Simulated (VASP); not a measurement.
Wanted: the native input for a VASP 6.6.1 run.

| Property | Result |
| --- | --- |
| Task | band structure |
| Functional | LDA |
| Potentials or basis | VASP PAW PBE potentials, release 64 (Nd, N) |
| Cutoff | 520 eV |
| k mesh | 7 × 7 × 7 |
| Occupations | fermi-dirac, width 0.05 eV |
| Spin | collinear spin, ferromagnetic start |
| Starting moments | [3.0, 0.0] μB |
| Further INCAR settings | ALGO = Normal; EDIFF = 1e-06; NBANDS = 20 |

The structure of NdN lies in POSCAR:

```
NdN
1.0
    0.0000000000      2.5660021500      2.5660021500
    2.5660021500      0.0000000000      2.5660021500
    2.5660021500      2.5660021500      0.0000000000
Nd N
1 1
Direct
    0.5000000000      0.5000000000      0.5000000000
    0.0000000000      0.0000000000      0.0000000000
```

The cell comes from a database or a generator and needn't be the stable form of this composition.

One way to write it, as run:

INCAR

```
PREC = Accurate
ENCUT = 520
EDIFF = 1E-6
ISMEAR = -1
SIGMA = 0.05
LREAL = F
LASPH = T
NELM = 150
ALGO = Normal
ISIF = 2
LWAVE = F
LCHARG = F
ISPIN = 2
MAGMOM = 3 0
LORBIT = 11
LMAXMIX = 6
GGA = CA
NBANDS = 20
```

KPOINTS

```
Automatic mesh
0
Gamma
  7 7 7
```

KPOINTS_OPT

```
path GXWKGLUWLK,UX
10
line-mode
reciprocal
 0.0000000000  0.0000000000  0.0000000000  G
 0.5000000000  0.0000000000  0.5000000000  X

 0.5000000000  0.0000000000  0.5000000000  X
 0.5000000000  0.2500000000  0.7500000000  W

 0.5000000000  0.2500000000  0.7500000000  W
 0.3750000000  0.3750000000  0.7500000000  K

 0.3750000000  0.3750000000  0.7500000000  K
 0.0000000000  0.0000000000  0.0000000000  G

 0.0000000000  0.0000000000  0.0000000000  G
 0.5000000000  0.5000000000  0.5000000000  L

 0.5000000000  0.5000000000  0.5000000000  L
 0.6250000000  0.2500000000  0.6250000000  U

 0.6250000000  0.2500000000  0.6250000000  U
 0.5000000000  0.2500000000  0.7500000000  W

 0.5000000000  0.2500000000  0.7500000000  W
 0.5000000000  0.5000000000  0.5000000000  L

 0.5000000000  0.5000000000  0.5000000000  L
 0.3750000000  0.3750000000  0.7500000000  K

 0.6250000000  0.2500000000  0.6250000000  U
 0.5000000000  0.0000000000  0.5000000000  X
```

Potentials or basis: VASP PAW PBE potentials, release 64 (Nd, N).

The run is started by

```console
$ cat potpaw_PBE.64/Nd/POTCAR potpaw_PBE.64/N/POTCAR > POTCAR
$ mpirun -np 1 vasp_std > vasp.out
```

It gave:

```json
{
 "Pressure": "-14.3 GPa",
 "Band gap along the path": "none (metal or under the smearing width)",
 "Net moment": "2.99 μB per cell",
 "Site moments": "Nd +2.84; N -0.17 μB",
 "Valence electrons inside the program's atomic spheres": "Nd 10.99; N 3.56"
}
```

Caveat: the magnetic or orbital state may not be the lowest; the PAW data sets were made with another functional, which shifts forces and pressure a little; spin-orbit coupling is left out, which moves the levels of the heavy elements; without U or exact exchange the f levels are misplaced, which can close gaps and shift moments and volumes.

Wall time 2.5 min on 1 thread of Intel(R) Xeon(R) Platinum 8375C CPU @ 2.90GHz (Ice Lake) (shared host), peak memory 0.18 GiB.
